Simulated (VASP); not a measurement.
# BAs: relaxed cell and band gap, by functional

BAs, F-43m (no. 216), 2 atoms in the cell.

| Functional | Volume (Å³/atom) | Change from the starting volume (fraction) | Gap, path and mesh (eV) |
|---|---|---|---|
| rSCAN | 13.69 | 0.004 | 1.41 |
| r2SCAN | 13.71 | 0.006 | 1.40 |
| sregTM v2 | 13.70 | 0.006 | 1.23 |
| sregTM v3 | 13.71 | 0.006 | 1.25 |
| LAK | 14.08 | 0.033 | 1.76 |

## Input of the first row

INCAR.step1:
```
PREC = Accurate
ENCUT = 600
EDIFF = 1E-5
ISMEAR = 0
SIGMA = 0.02
LREAL = F
LASPH = T
GGA_COMPAT = F
ALGO = Normal
NELM = 150
ISIF = 2
LWAVE = T
LCHARG = F
GGA = PE
KPAR = 2
```

INCAR.step2:
```
PREC = Accurate
ENCUT = 600
EDIFF = 1E-7
ISMEAR = 0
SIGMA = 0.02
LREAL = F
LASPH = T
GGA_COMPAT = F
ALGO = Normal
NELM = 150
ISIF = 3
LWAVE = F
LCHARG = F
METAGGA = RSCAN
LMIXTAU = T
IBRION = 2
EDIFFG = -0.005
NSW = 60
ISTART = 1
KPAR = 2
```

INCAR.step3, as INCAR.step2 but for:
```
- NSW = 60
- ISTART = 1
+ NSW = 40
```

INCAR.step4, as INCAR.step3 but for:
```
- ISIF = 3
- IBRION = 2
- EDIFFG = -0.005
- NSW = 40
+ ISIF = 2
+ NBANDS = 11
```

KPOINTS:
```
k-points
0
Gamma
  7 7 7
```

KPOINTS_OPT:
```
path GXWKGLUWLK,UX
8
line-mode
reciprocal
 0.0000000000  0.0000000000  0.0000000000  G
 0.5000000000  0.0000000000  0.5000000000  X

 0.5000000000  0.0000000000  0.5000000000  X
 0.5000000000  0.2500000000  0.7500000000  W

 0.5000000000  0.2500000000  0.7500000000  W
 0.3750000000  0.3750000000  0.7500000000  K

 0.3750000000  0.3750000000  0.7500000000  K
 0.0000000000  0.0000000000  0.0000000000  G

 0.0000000000  0.0000000000  0.0000000000  G
 0.5000000000  0.5000000000  0.5000000000  L

 0.5000000000  0.5000000000  0.5000000000  L
 0.6250000000  0.2500000000  0.6250000000  U

 0.6250000000  0.2500000000  0.6250000000  U
 0.5000000000  0.2500000000  0.7500000000  W

 0.5000000000  0.2500000000  0.7500000000  W
 0.5000000000  0.5000000000  0.5000000000  L

 0.5000000000  0.5000000000  0.5000000000  L
 0.3750000000  0.3750000000  0.7500000000  K

 0.6250000000  0.2500000000  0.6250000000  U
 0.5000000000  0.0000000000  0.5000000000  X
```

POSCAR.step1:
```
BAs
1.0
    0.0000000000      2.3885000000      2.3885000000
    2.3885000000      0.0000000000      2.3885000000
    2.3885000000      2.3885000000      0.0000000000
As B
1 1
Direct
    0.7500000000      0.7500000000      0.7500000000
    0.0000000000      0.0000000000      0.0000000000
```

Commands (each step's output is kept before the next begins):
```
cat potpaw_PBE.64/As/POTCAR potpaw_PBE.64/B/POTCAR > POTCAR
cp INCAR.step1 INCAR
cp POSCAR.step1 POSCAR
mpirun -np 2 vasp_std > vasp.out
cp INCAR.step2 INCAR
mpirun -np 2 vasp_std > vasp.out
cp CONTCAR POSCAR
rm WAVECAR CHG
cp INCAR.step3 INCAR
mpirun -np 2 vasp_std > vasp.out
cp CONTCAR POSCAR
rm WAVECAR CHG
cp INCAR.step4 INCAR
mpirun -np 2 vasp_std > vasp.out
```

Changes of the last row against the first:
```
(steps 2 and 3 and 4)
- METAGGA = RSCAN
+ METAGGA = LAK
```

VASP 6.6.1 took 85 s on 2 cores (AMD EPYC 9R45 (Zen 5)), a shared host.
